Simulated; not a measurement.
# ScTi2O2: a bulk modulus from differences

It was reached by relaxing an invented guess, and it needn't be the stable form of this composition.

Method: DFT PBE, scalar-relativistic, plane waves, PAW. The final run on the 5-atom cell used 420 eV, a Γ-centred 12×12×12 mesh, 0.10 eV smearing and no spin polarisation.

```
CELL_PARAMETERS angstrom
1.52405 0.87991 7.40941
-1.52405 0.87991 7.40941
0.00000 -1.75982 7.40941
ATOMIC_POSITIONS crystal
Sc 0.00000 0.00000 0.00000
Ti 0.78251 0.78251 0.78251
Ti 0.21749 0.21749 0.21749
O 0.39171 0.39171 0.39171
O 0.60829 0.60829 0.60829
```

The cell was set to several volumes, with shape and atoms relaxed at each where symmetry leaves them free. Pressure is positive in compression, and energies count from the lowest row. No row has a gap on its mesh.

```tsv
row	V (Å³/atom)	P (GPa)	ΔE (meV/atom)
1	10.493	29.32	116.6
2	10.850	?	?
3	11.208	12.30	25.9
4	11.566	5.65	6.1
5	11.923	-0.01	0.0
6	12.281	-4.81	5.6
7	12.639	-8.89	21.0
8	13.116	-13.37	54.4
```

Question: Find B = −V·ΔP/ΔV from rows 4 and 6 and from rows 1 and 3, and from the two its slope B′ and its value B0 at zero pressure.

Answer: Rows 4 and 6 give −(11.566 + 12.281)/2 × (-4.81 − (5.65))/(12.281 − 11.566) = 174.4 GPa at a mean pressure of 0.42 GPa. Rows 1 and 3 give −(10.493 + 11.208)/2 × (12.30 − (29.32))/(11.208 − 10.493) = 258.3 GPa at a mean pressure of 20.81 GPa. So B′ = (258.3 − 174.4)/(20.81 − (0.42)) = 4.11 and B0 = 174.4 − 4.11 × (0.42) = 172.7 GPa. A third-order Birch–Murnaghan fit to all the energies gives B0 = 173.3 GPa and B′ = 4.4.

Question: Estimate the pressure and energy of row 2.

Answer: From row 5, V0 = 11.923 × (1 + (-0.01)/172.7) = 11.922 Å³/atom. Murnaghan's form P = (B0/B′)·[(V0/V)^B′ − 1] gives (172.7/4.11) × [(11.922/10.850)^4.11 − 1] = 19.87 GPa; the computed pressure is 20.11 GPa, so the estimate is off by -0.24 GPa. The work of compression from row 3, with the mean of the two pressures, gives ΔE = 25.9 + (19.87 + 12.30)/2 × (11.208 − 10.850)/160.2 × 1000 = 61.8 meV/atom (1 eV/Å³ = 160.2 GPa); the computed value is 61.8 meV/atom.

An odd number of electrons in the primitive cell allows no gap without spin; a larger cell or a magnetic state could open one. All volumes keep the k mesh of the relaxed cell. A later test with randomly moved atoms came back to the same energy, though modes that don't fit the test's cell weren't probed.

Wall time of the runs with 5 atoms in the input, where recorded: PBE cell relaxation (2 runs), 24 to 37 s each; PBE fixed-volume relaxation (7 runs), 35 to 52 s each. They ran on one thread of AMD EPYC 9R45 (Zen 5). Launch command: `dft run input.yaml --threads 1 --pin off --max-ram 2560MiB --backend cpu --events-out ev --progress --plain --runs-dir out`. Each time covers all that its run computed. The hosts were shared, so the times are rough. The program was a development build.
